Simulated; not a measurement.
**ZrB2/SiC/HfB2: conductance for both polarities**

Wanted: the change of resistance of ZrB2/SiC/HfB2 with the barrier's polarity. The lower electrode is ZrB2 AlB2(0001), the upper one HfB2 AlB2(0001); the barrier is SiC wurtzite(0001) (whole bilayers). In the first transport cell, after relaxation, the nearest pair of electrode and barrier is Zr–C at 2.22 Å, along the normal, at the lower face and Hf–Si at 2.89 Å, along the normal, at the upper one. All share a net of side 3.09 Å, which strains the lower electrode by -2.8 %, the upper one by -1.9 % and the barrier by +0.0 %, against typed lattice constants near PBE's. The first steps treat the bulk electrodes alone.

Calculated with an electronic-structure code; PBE DFT, plane waves, PAW files, in the first sound run; inputs show where later runs differ.

Report form: the programs' logs are mostly left out.

### 1. Set-up

It takes space group P6/mmm (No. 191, hexagonal). Conventional cell: a = 3.090 Å, b = 3.090 Å, c = 3.620 Å, α = 90.00°, β = 90.00°, γ = 120.00°. Nearest to Zr lie 12 B at 2.54 Å. Nearest to B lie 3 B at 1.78 Å and 6 Zr at 2.54 Å. Farther neighbours are not listed.

### 2. Layer spacing of the electrode, electrode ZrB2 AlB2(0001)

The electrode is held to the junction's net and relaxed along the normal; its spacing is used for the ideal lead layers.

input.yaml

```yaml
crystal:
  lattice:
    - [3.09, 0.0, 0.0]
    - [-1.545, 2.6760184977, 0.0]
    - [0.0, 0.0, 3.6203301887]
  atoms:
    - { symbol: Zr, position: [0.0, 0.0, 0.0] }
    - { symbol: B, position: [0.3333333333, 0.6666666667, 0.5] }
    - { symbol: B, position: [0.6666666667, 0.3333333333, 0.5] }
kpoints:
  mp_grid: { grid: [12, 12, 9] }
scf:
  occupations: { method: fermi_dirac, width: 0.1 }
  max_iter: 150
hamiltonian:
  xc: pbe
relax:
  f_tol: 0.01
  max_steps: 40
  cell: { fix: [a, b, angles] }
```

Started as:

```console
$ dft run input.yaml --threads 4 --pin off --max-ram 10240MiB --backend cpu --events-out ev --progress --plain --runs-dir out
```

It took 3.3 s on 4 threads of Arm Neoverse V1, shared host; peak memory 0.36 GiB; 11 s of CPU time.

Step by step:

| step | energy less that of the first step (eV) | largest force component (eV/Å) | pressure (GPa) | volume (Å³) |
| --- | --- | --- | --- | --- |
| 1 | 0.0000 | 0.0000 | 8.50 | 29.94 |
| 2 | -0.0014 | 0.0000 | 11.79 | 29.55 |
| 3 | -0.0026 | 0.0000 | 10.28 | 29.72 |
| 4 | -0.0026 | 0.0000 | 10.31 | 29.72 |
| 5* | -0.0023 | 0.0000 | 10.30 | 29.72 |

Relaxation steps marked * repeat the geometry before them on a plane-wave basis chosen anew for their cell, so energy and pressure can jump there.

Forces are held to the 24 operations that the run works with; a distortion that breaks them can't arise in this run.

| conventional cell, symmetrised | before | after | change |
| --- | --- | --- | --- |
| a (Å) | 3.090 | 3.090 | +0.0 % |
| b (Å) | 3.090 | 3.090 | +0.0 % |
| c (Å) | 3.620 | 3.594 | -0.7 % |
| volume (Å³/atom) | 9.98 | 9.91 | -0.7 % |

Final coordinates:

```
Zr B
1.0
     3.09000    0.00000    0.00000
    -1.54500    2.67602    0.00000
     0.00000    0.00000    3.59404
Zr B
1 2
Direct
  0.00000 0.00000 0.00000
  0.33333 0.66667 0.50000
  0.66667 0.33333 0.50000
```

Numbers from this step:

```
free energy  : -4498.6549 eV
Fermi energy : 16.37 eV
pressure     : 10.30 GPa
```

### 3. The strained electrode, electrode HfB2 AlB2(0001)

System of this step: HfB2. The structure is hexagonal, space group P6/mmm (No. 191). Conventional cell: a = 3.090 Å, b = 3.090 Å, c = 3.537 Å, α = 90.00°, β = 90.00°, γ = 120.00°. Nearest to Hf lie 12 B at 2.51 Å. Nearest to B lie 3 B at 1.78 Å and 6 Hf at 2.51 Å. Farther neighbours are not listed.

input.yaml, the sections that differ from step 2:

```yaml
crystal:
  lattice:
    - [3.09, 0.0, 0.0]
    - [-1.545, 2.6760184977, 0.0]
    - [0.0, 0.0, 3.5365333333]
  atoms:
    - { symbol: Hf, position: [0.0, 0.0, 0.0] }
    - { symbol: B, position: [0.3333333333, 0.6666666667, 0.5] }
    - { symbol: B, position: [0.6666666667, 0.3333333333, 0.5] }
# kpoints, scf, hamiltonian, relax: as in step 2
```

Wall time 3.2 s (4 threads); peak memory 0.36 GiB; 12 s of CPU time.

Relaxation path:

| step | energy less that of the first step (eV) | largest force component (eV/Å) | pressure (GPa) | volume (Å³) |
| --- | --- | --- | --- | --- |
| 1 | 0.0000 | 0.0000 | 6.37 | 29.24 |
| 2 | -0.0007 | 0.0000 | 8.24 | 29.02 |
| 3 | -0.0010 | 0.0000 | 7.46 | 29.11 |
| 4* | -0.0009 | 0.0000 | 7.46 | 29.11 |

Relaxation steps marked * repeat the geometry before them on a plane-wave basis chosen anew for their cell, so energy and pressure can jump there.

The run keeps the 24 symmetry operations that it works with, so distortions that break them were not tested.

| conventional cell, symmetrised | before | after | change |
| --- | --- | --- | --- |
| a (Å) | 3.090 | 3.090 | +0.0 % |
| b (Å) | 3.090 | 3.090 | +0.0 % |
| c (Å) | 3.537 | 3.521 | -0.4 % |
| volume (Å³/atom) | 9.75 | 9.70 | -0.4 % |

The relaxed structure:

```
Hf B
1.0
     3.09000    0.00000    0.00000
    -1.54500    2.67602    0.00000
     0.00000    0.00000    3.52080
Hf B
1 2
Direct
  0.00000 0.00000 0.00000
  0.33333 0.66667 0.50000
  0.66667 0.33333 0.50000
```

Numbers from this step:

* free energy: -16036.1862 eV
* Fermi energy: 21.01 eV
* pressure: 7.456 GPa

The cell shrank by 0.4 % in volume.

### 4. Relaxing the interfaces, box 40.4 Å, polarity C face on the lower electrode

System of this step: ZrB2/SiC/HfB2. The cell holds 20 atoms: 8 B, 2 Zr, 4 C, 4 Si and 2 Hf. Its edges and angles: a = 3.090 Å, b = 3.090 Å, c = 40.434 Å, α = 90.0°, β = 90.0°, γ = 120.0°. Vacuum lies along c.

The starting distances are typed guesses, too rough for a quantity that is exponential in distance. A short slab in vacuum serves: only the barrier and the layers next to it are taken over, and later cells can add or drop layers in the barrier's middle. The dipole correction removes the field that unlike faces would set up across the vacuum.

input.yaml

```yaml
crystal:
  lattice:
    - [3.09, 0.0, 0.0]
    - [-1.545, 2.6760184977, 0.0]
    - [0.0, 0.0, 40.433905283]
  atoms:
    - { symbol: B, position: [0.33333333, 0.66666667, 0.1978537553] }
    - { symbol: B, position: [0.66666667, 0.33333333, 0.1978537553] }
    - { symbol: Zr, position: [0.0, 0.0, 0.2426222505] }
    - { symbol: B, position: [0.33333333, 0.66666667, 0.2873907456] }
    - { symbol: B, position: [0.66666667, 0.33333333, 0.2873907456] }
    - { symbol: Zr, position: [0.0, 0.0, 0.3321592408] }
    - { symbol: C, position: [0.0, 0.0, 0.3954724425] }
    - { symbol: Si, position: [0.33333333, 0.66666667, 0.4108953901] }
    - { symbol: C, position: [0.33333333, 0.66666667, 0.4581673512] }
    - { symbol: Si, position: [0.0, 0.0, 0.4735902988] }
    - { symbol: C, position: [0.0, 0.0, 0.5208622599] }
    - { symbol: Si, position: [0.33333333, 0.66666667, 0.5362852075] }
    - { symbol: C, position: [0.33333333, 0.66666667, 0.5835571686] }
    - { symbol: Si, position: [0.0, 0.0, 0.5989801162] }
    - { symbol: Hf, position: [0.0, 0.0, 0.6709494196] }
    - { symbol: B, position: [0.33333333, 0.66666667, 0.7146816947] }
    - { symbol: B, position: [0.66666667, 0.33333333, 0.7146816947] }
    - { symbol: Hf, position: [0.0, 0.0, 0.7584139697] }
    - { symbol: B, position: [0.33333333, 0.66666667, 0.8021462447] }
    - { symbol: B, position: [0.66666667, 0.33333333, 0.8021462447] }
kpoints:
  mp_grid: { grid: [8, 8, 1] }
scf:
  occupations: { method: fermi_dirac, width: 0.1 }
  max_iter: 150
hamiltonian:
  xc: pbe
efield:
  axis: 3
  dipole_correction: true
relax:
  f_tol: 0.04
  max_steps: 90
output:
  forces: true
```

The job ended after 41 s (4 threads; peak memory 1 GiB; 2.6 min of CPU time).

The steps of the relaxation:

| step | energy less that of the first step (eV) | largest force component (eV/Å) |
| --- | --- | --- |
| 1 | 0.0000 | 1.1493 |
| 2 | -0.4172 | 0.7848 |
| 3 | -0.4836 | 0.4067 |
| 4 | -0.5070 | 0.1428 |
| 5 | -0.5083 | 0.0264 |
| 6 | -0.5083 | 0.0264 |

Forces are held to the 6 operations that the run works with; a distortion that breaks them can't arise in this run.

The atoms that moved most (Å):

| atom | dx | dy | dz | length |
| --- | --- | --- | --- | --- |
| B2 | 0.000 | 0.000 | 0.372 | 0.372 |
| B1 | 0.000 | 0.000 | 0.372 | 0.372 |
| B5 | 0.000 | 0.000 | 0.263 | 0.263 |
| B4 | 0.000 | 0.000 | 0.263 | 0.263 |
| Zr3 | 0.000 | 0.000 | 0.247 | 0.247 |
| Zr6 | 0.000 | 0.000 | 0.242 | 0.242 |
| B19 | 0.000 | 0.000 | -0.220 | 0.220 |
| B20 | 0.000 | 0.000 | -0.220 | 0.220 |

Final coordinates:

```cif
data_structure
_symmetry_space_group_name_H-M 'P 1'
_symmetry_Int_Tables_number 1
_cell_length_a 3.0900
_cell_length_b 3.0900
_cell_length_c 40.4339
_cell_angle_alpha 90.000
_cell_angle_beta 90.000
_cell_angle_gamma 120.000
_cell_volume 334.34
loop_
_atom_site_label
_atom_site_type_symbol
_atom_site_fract_x
_atom_site_fract_y
_atom_site_fract_z
_atom_site_occupancy
B1 B 0.33333 0.66667 0.20705 1
B2 B 0.66667 0.33333 0.20705 1
Zr3 Zr 0.00000 0.00000 0.24872 1
B4 B 0.33333 0.66667 0.29389 1
B5 B 0.66667 0.33333 0.29389 1
Zr6 Zr 0.00000 0.00000 0.33814 1
C7 C 0.00000 0.00000 0.39309 1
Si8 Si 0.33333 0.66667 0.40771 1
C9 C 0.33333 0.66667 0.45545 1
Si10 Si 0.00000 0.00000 0.47071 1
C11 C 0.00000 0.00000 0.51811 1
Si12 Si 0.33333 0.66667 0.53359 1
C13 C 0.33333 0.66667 0.58093 1
Si14 Si 0.00000 0.00000 0.59701 1
Hf15 Hf 0.00000 0.00000 0.66843 1
B16 B 0.33333 0.66667 0.71152 1
B17 B 0.66667 0.33333 0.71157 1
Hf18 Hf 0.00000 0.00000 0.75580 1
B19 B 0.33333 0.66667 0.79671 1
B20 B 0.66667 0.33333 0.79671 1
```

Numbers from this step:

```
free energy               : -44610.1491 eV
Fermi energy              : 6.441 eV
work function, upper face : 6.059 eV
work function, lower face : 5.977 eV
dipole moment             : -0.003745 e·Å
dipole field              : -0.002027 V/Å
```

The largest force component on a free atom ends at 0.026 eV/Å. The work functions of the outer faces are 5.98 and 6.06 eV.

### 5. T(E) of the junction, polarity C face on the lower electrode, gap between the electrodes 13.36 Å

This step: PBE DFT, plane waves, PAW files; ballistic transmission by layer matching between semi-infinite leads.

System of this step: ZrB2/SiC/HfB2. The cell holds 52 atoms: 8 Zr, 28 B, 4 C, 4 Si and 8 Hf. Its edges and angles: a = 3.090 Å, b = 3.090 Å, c = 77.134 Å, α = 90.0°, β = 90.0°, γ = 120.0°. Regions: left electrode, 22 atoms (8 Zr and 14 B); barrier, 8 atoms (4 C and 4 Si); right electrode, 22 atoms (8 Hf and 14 B). Vacuum lies along c.

The relaxed core is set between ideal electrode layers (this cell holds 8 atomic planes between the electrodes; where that differs from the relaxed slab, whole periods were copied in or cut out without a new relaxation), which the solver continues as semi-infinite leads. A wide energy window on a coarse mesh (12×12) shows where the Fermi level lies against the barrier's bands; the projected density of states shows how far the metals' states reach in.

input.yaml

```yaml
crystal:
  lattice:
    - [3.09, 0.0, 0.0]
    - [-1.545, 2.6760184977, 0.0]
    - [0.0, 0.0, 77.1339725201]
  atoms:
    - { symbol: Zr, position: [0.0, 0.0, 0.0907511926] }
    - { symbol: B, position: [0.33333333, 0.66666667, 0.114048575] }
    - { symbol: B, position: [0.66666667, 0.33333333, 0.114048575] }
    - { symbol: Zr, position: [0.0, 0.0, 0.1373459573] }
    - { symbol: B, position: [0.33333333, 0.66666667, 0.1606433397] }
    - { symbol: B, position: [0.66666667, 0.33333333, 0.1606433397] }
    - { symbol: Zr, position: [0.0, 0.0, 0.183940722] }
    - { symbol: B, position: [0.33333333, 0.66666667, 0.2072381044] }
[... 40 atom lines left out ...]
    - { symbol: Hf, position: [0.0, 0.0, 0.8636035539] }
    - { symbol: B, position: [0.33333333, 0.66666667, 0.8864261806] }
    - { symbol: B, position: [0.66666667, 0.33333333, 0.8864261806] }
    - { symbol: Hf, position: [0.0, 0.0, 0.9092488074] }
kpoints:
  mp_grid: { grid: [12, 12, 1] }
scf:
  occupations: { method: fermi_dirac, width: 0.1 }
  max_iter: 150
hamiltonian:
  xc: pbe
output:
  transmission:
    kmesh: [12, 12]
    e_range: [-3, 3]
    de: 0.1
    leads: [[9, 12], [40, 43]]
  dos: { projected: true, e_range: [-6, 5], de: 0.05 }
  write_potential: true
  write_density: true
  volumetric_format: npy
  elf: true
```

It took 6.6 min on 4 threads; peak memory 5.6 GiB.

This step gave:

- free energy: -167193.7318 eV
- Fermi energy: 13.80 eV
- level to which the leads are filled: 0 eV from the Fermi level
- transmission at the Fermi level (a spin, zone mean): 8.62e-4
- channels of the lower lead: 0.3403
- channels of the upper lead: 0.3403
- potential step in the lower lead: 27 meV
- potential step in the upper lead: 60.7 meV

One spin. Table of transmission, zone mean by energy, zero at the Fermi level:

energy (eV), transmission, zone mean and a bar:
```
    -3.00      0.040 ###########
    -2.80      0.035 #########
    -2.70      0.026 #######
    -2.50      0.006 #
    -2.40      0.002 
    -2.20      0.069 ##################
    -2.10      0.076 ####################
    -2.00      0.031 ########
    -1.90      0.025 #######
    -1.70      0.075 ####################
    -1.50      0.056 ###############
    -1.40      0.076 ####################
    -1.20      0.112 ##############################
    -1.10      0.113 ##############################
    -0.90      0.079 #####################
    -0.70      0.030 ########
    -0.60      0.031 ########
    -0.40      0.044 ############
    -0.20      0.006 #
    -0.10      0.002 
     0.00      0.001 
     0.10      0.000 
     0.20      0.000 
     0.40      0.003 #
     0.60      0.001 
     0.70      0.001 
     0.90      0.001 
     1.10      0.000 
     1.20      0.002 #
     1.40      0.000 
     1.50      0.000 
     1.70      0.000 
     1.90      0.001 
     2.00      0.001 
     2.20      0.001 
     2.40      0.003 #
     2.50      0.004 #
     2.70      0.013 ###
     2.80      0.023 ######
     3.00      0.056 ###############
```

One spin. Table of open channels, zone mean by energy, zero at the Fermi level:

| energy (eV) | lower lead | upper lead |
| --- | --- | --- |
| -3.00 | 0.653 | 0.528 |
| -2.80 | 0.465 | 0.764 |
| -2.70 | 0.438 | 0.667 |
| -2.50 | 0.653 | 0.729 |
| -2.40 | 0.861 | 0.771 |
| -2.20 | 0.958 | 0.771 |
| -2.00 | 0.917 | 0.979 |
| -1.90 | 0.875 | 0.854 |
| -1.70 | 0.896 | 0.812 |
| -1.50 | 0.729 | 0.521 |
| -1.40 | 0.521 | 0.521 |
| -1.20 | 0.604 | 0.646 |
| -1.10 | 0.604 | 0.646 |
| -0.90 | 0.646 | 0.632 |
| -0.70 | 0.382 | 0.382 |
| -0.60 | 0.382 | 0.299 |
| -0.40 | 0.215 | 0.215 |
| -0.20 | 0.340 | 0.340 |
| -0.10 | 0.340 | 0.340 |
| 0.00 | 0.340 | 0.340 |
| 0.10 | 0.340 | 0.340 |
| 0.20 | 0.340 | 0.340 |
| 0.40 | 0.465 | 0.507 |
| 0.60 | 0.632 | 0.590 |
| 0.70 | 0.674 | 0.688 |
| 0.90 | 0.785 | 0.771 |
| 1.10 | 1.20 | 1.03 |
| 1.20 | 1.28 | 1.08 |
| 1.40 | 1.36 | 1.33 |
| 1.50 | 1.36 | 1.37 |
| 1.70 | 1.56 | 1.53 |
| 1.90 | 1.56 | 1.72 |
| 2.00 | 1.56 | 1.64 |
| 2.20 | 1.60 | 1.74 |
| 2.40 | 1.62 | 1.62 |
| 2.50 | 1.76 | 1.62 |
| 2.70 | 1.85 | 1.78 |
| 2.80 | 1.81 | 1.81 |
| 3.00 | 1.68 | 1.97 |

Transmission over k1 and k2. At 0.0000 eV from the Fermi level.

Ten even steps from '0' (0.00 × 1e-2) to '9' (1.26 × 1e-2):
```
000000000000
000000000000
000000000000
000009000000
000095590000
000005050000
000009559000
000000090000
000000000000
000000000000
000000000000
000000000000
```
Columns: k1 (b1) from -0.5 to 0.417; rows upwards: k2 (b2) from -0.5 to 0.417.

Open channels of the lower lead over k1 and k2. At 0.0000 eV from the Fermi level.

Ten even steps from '0' (0.00) to '9' (2.00):
```
000000005005
500090005000
000000000000
509009009055
000095590000
000005550000
000009559000
555090090090
000000000000
500050009000
050050000000
005050005050
```
Columns: k1 (b1) from -0.5 to 0.417; rows upwards: k2 (b2) from -0.5 to 0.417.

Open channels of the upper lead over k1 and k2. At 0.0000 eV from the Fermi level.

Ten even steps from '_' (0.00) to '@' (2.00):
```
________________++____++
++______@@______++______
________________________
++__@@____@@____@@__++++
________@@++++@@________
__________++++++________
__________@@++++@@______
++++++__@@____@@____@@__
________________________
++______++______@@______
__++____++______________
____++__++______++__++__
```
Columns: k1 (b1) from -0.5 to 0.417; rows upwards: k2 (b2) from -0.5 to 0.417.

Projected DOS an atom over height of the atomic layer and energy from the Fermi level. Layers: Zr B2 Zr B2 Zr B2 Zr B2 Zr B2 Zr B2 Zr B2 Zr C Si C Si C Si C Si Hf B2 Hf B2 Hf B2 Hf B2 Hf B2 Hf B2 Hf B2 Hf; projections on atoms miss part of the total, and the computed bands can run out at the top of the range; a column is the mean of 3 neighbouring layers, the last of those left over.

Values in states/eV, 22 rows by 13 columns, each cell a mean:
```
0.75 0.48 0.84 0.48 0.66 0.15 0.19 0.43 0.40 0.70 0.44 0.71 0.54
0.87 0.50 0.78 0.51 0.84 0.21 0.26 0.53 0.37 0.61 0.40 0.53 0.41
0.67 0.43 0.74 0.44 0.79 0.24 0.28 0.49 0.37 0.64 0.40 0.60 0.51
0.70 0.41 0.71 0.40 0.73 0.15 0.23 0.42 0.38 0.61 0.37 0.67 0.63
0.80 0.42 0.64 0.41 0.60 0.04 0.05 0.26 0.33 0.56 0.34 0.56 0.71
0.84 0.36 0.61 0.36 0.54 0.02 0.01 0.22 0.34 0.50 0.34 0.50 0.66
0.67 0.35 0.57 0.37 0.47 0.02 0.00 0.17 0.30 0.51 0.33 0.46 0.53
0.57 0.32 0.49 0.34 0.53 0.05 0.01 0.16 0.24 0.43 0.28 0.41 0.49
0.57 0.19 0.34 0.17 0.55 0.06 0.02 0.41 0.14 0.24 0.18 0.21 0.38
0.51 0.08 0.14 0.10 0.56 0.05 0.03 0.67 0.11 0.13 0.07 0.11 0.72
0.74 0.09 0.12 0.08 0.19 0.07 0.07 0.32 0.07 0.10 0.06 0.15 0.89
0.27 0.13 0.20 0.13 0.24 0.27 0.23 0.88 0.14 0.18 0.10 0.17 0.27
0.43 0.23 0.36 0.22 0.45 0.68 0.25 0.41 0.17 0.26 0.16 0.27 0.29
0.67 0.38 0.54 0.38 0.66 0.64 0.31 0.54 0.31 0.39 0.27 0.42 0.56
0.71 0.61 0.72 0.60 0.72 0.48 0.44 0.57 0.39 0.49 0.35 0.52 0.58
0.36 0.45 0.51 0.45 0.48 0.61 0.60 0.55 0.50 0.61 0.51 0.59 0.41
0.58 0.66 0.67 0.66 0.59 0.51 0.45 0.42 0.42 0.45 0.44 0.43 0.35
0.57 0.62 0.63 0.61 0.60 0.47 0.37 0.44 0.67 0.69 0.69 0.69 0.51
0.35 0.41 0.40 0.42 0.39 0.44 0.35 0.39 0.47 0.49 0.50 0.45 0.37
0.29 0.37 0.34 0.37 0.30 0.33 0.26 0.29 0.41 0.37 0.39 0.38 0.32
0.24 0.28 0.25 0.28 0.26 0.33 0.29 0.25 0.33 0.30 0.35 0.30 0.27
0.18 0.22 0.22 0.23 0.20 0.34 0.26 0.25 0.27 0.23 0.25 0.23 0.23
```
Columns: height of the atomic layer (Å) from 8.8 to 69.2 (not evenly spaced); rows upwards: energy from the Fermi level (eV) from -6 to 5.

ELF in the ca plane at fractional y = 1.000, with atoms of Zr and C and Si and Hf within 0.2 Å of it. It is the smooth field of the valence electrons, not physical close to the nuclei.

Ten even steps from '0' (0.07) to '9' (0.95), each cell a mean:
```
01221289734740013223896258885111017888301103
03675356778851036754685125752134203674113321
24787412468742247874333101111467631111257752
45676300134323456763101211124788863112578875
35677300246532356763112111113688752111478874
14787434678841147875564103421255411342135531
02442268767851025423796147873012115887202202
01113289601640011134896268886101027888400004
```
Columns run along c (16.0 Å, from fractional 0.47 to 0.67 of the cell), rows up along a (3.1 Å). Atoms in or near the plane, at fractional coordinates: Si at (0.49, 0.00), C at (0.51, 0.00), Si at (0.55, 0.00), Hf at (0.59, 0.00), Hf at (0.64, 0.00).

Electrostatic potential energy in the ca plane at fractional y = 1.000, with atoms of Zr and C and Si and Hf within 0.2 Å of it. With pseudopotentials it is smooth inside the atoms' cores, unlike the true potential.

Values in eV, 5 rows by 16 columns, each cell a mean:
```
 10 -30  -2 -20  11  12 -27  -5   5 -24  -6  13 -13 -21   9   5
 14   7  13  11  10  15   8  13  13   0   9  11   6   2  11  11
 14  13  15  11   6  14  13  16  15  11  12   9  12  11  10  11
 14  -2  10   7  12  14  -1   9  11  -9   5  12   0  -6  11  10
  8 -37  -7 -32   9  11 -34 -10   3 -24  -9  12 -16 -22   8   3
```
Columns run along c (16.0 Å, from fractional 0.47 to 0.67 of the cell; values clipped at the 3rd and 97th percentile), rows up along a (3.1 Å). Atoms in or near the plane, at fractional coordinates: Si at (0.49, 0.00), C at (0.51, 0.00), Si at (0.55, 0.00), Hf at (0.59, 0.00), Hf at (0.64, 0.00).

Valence density in the ca plane at fractional y = 1.000, with atoms of Zr and C and Si and Hf within 0.2 Å of it. It is the smooth field of the valence electrons, not physical close to the nuclei.

Ten even steps from '0' (0.0 e/Å³) to '9' (3.9 e/Å³), each cell a mean:
```
00000000000000000499940000149994000015998300
00000000000000000146410000014641000002563100
00000000000000000001100111001110011100110001
00000000000000000000001111100000111110000011
00000000000000000000001111100000111100000011
00000000000000000022210010012221001001221000
00000000000000000279730000037972000013896200
00000000000000000598951000159894000016989400
```
Columns run along c (16.0 Å, from fractional 0.00 to 0.21 of the cell), rows up along a (3.1 Å). Atoms in or near the plane, at fractional coordinates: Zr at (0.09, 0.00), Zr at (0.14, 0.00), Zr at (0.18, 0.00).

At the Fermi level the transmission is 8.6e-4, as a zone mean for one spin on this coarse mesh. At the Fermi level the layers of this cell's barrier hold from 0.017 to 0.28 states an eV and atom. In the worse lead the potential repeats within 61 meV, which the program flags as too much for a lead, so G carries that doubt.

[end of part 1 of 3]

[Logs are printed without paths, hosts, clocks, repeated set-up lines and the standing remarks that a program may print on its own settings, such as how far it seeks lower states.]

[Hosts, paths, dates, database ids (printed as entryN), source tags and the programs' standing remarks are cut or masked in the printed files.]
